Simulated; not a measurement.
**Tl2TeCl6: XPS core lines**

Cell: an entry of the Crystallography Open Database (COD) whose atoms were relaxed with PBE, the cell held; a hole's nearest image is 7.1 Å away.

Space group Fm-3m (No. 225); a = 10.1070 Å.

| site | Wyckoff | site symmetry | x | y | z |
| --- | --- | --- | --- | --- | --- |
| Tl1 | 8c | -43m | 0.2500 | 0.2500 | 0.2500 |
| Te3 | 4a | m-3m | 0.0000 | 0.0000 | 0.0000 |
| Cl4 | 24e | 4m.m | 0.2523 | 0.5000 | 0.5000 |

One atom of each set is listed; the run and its k-mesh use a cell of 9 atoms with edges of 7.15, 7.15, 7.15 Å.

Computed with an electronic-structure code: DFT, PBE, plane waves and PAW, scalar-relativistic, 420 eV cutoff, Γ-centred 3×3×3 k-points, fixed occupations.

Each value is a total-energy difference between the cell with one core hole and the ground state (ΔSCF), counted from the top of the valence band. The cell with the hole is spin-polarised, as the shell with the hole is left with one unpaired spin. The periodic images are corrected with the calculated ε∞ = 4.31.

(1) Give the Tl 4f, Te 3d, Cl 2p lines of each distinct site.

The program doubts some values: the cell is too small to check the potential alignment. Absolute PBE values can be off by an eV or more, and the 3d and 4f lines of heavy atoms by several eV. Multiplets, satellites and widths aren't calculated.

Answers

(1) 

```csv
line,atom,first shell,E_B (eV),j = l + ½ / j = l − ½ (eV)
Tl 4f,1,12 Cl at 3.57 Å,118.4,116.5 / 120.9
Te 3d,3,6 Cl at 2.55 Å,574.6,570.4 / 580.8
Cl 2p,4,1 Te at 2.55 Å,196.9,196.3 / 198.0
```

For p, d and f shells E_B is the weighted mean of the two lines, whose splitting comes from the free atom's Dirac orbitals.

The run behind this (9 atoms in its input) took 67 s (wall time) on one thread of AMD EPYC 7R43 (Zen 3). Launch command: `dft run input.yaml --threads 1 --pin off --max-ram 2560MiB --backend cpu --events-out ev --progress --plain --runs-dir out`. The host was shared, and the program was a development build.
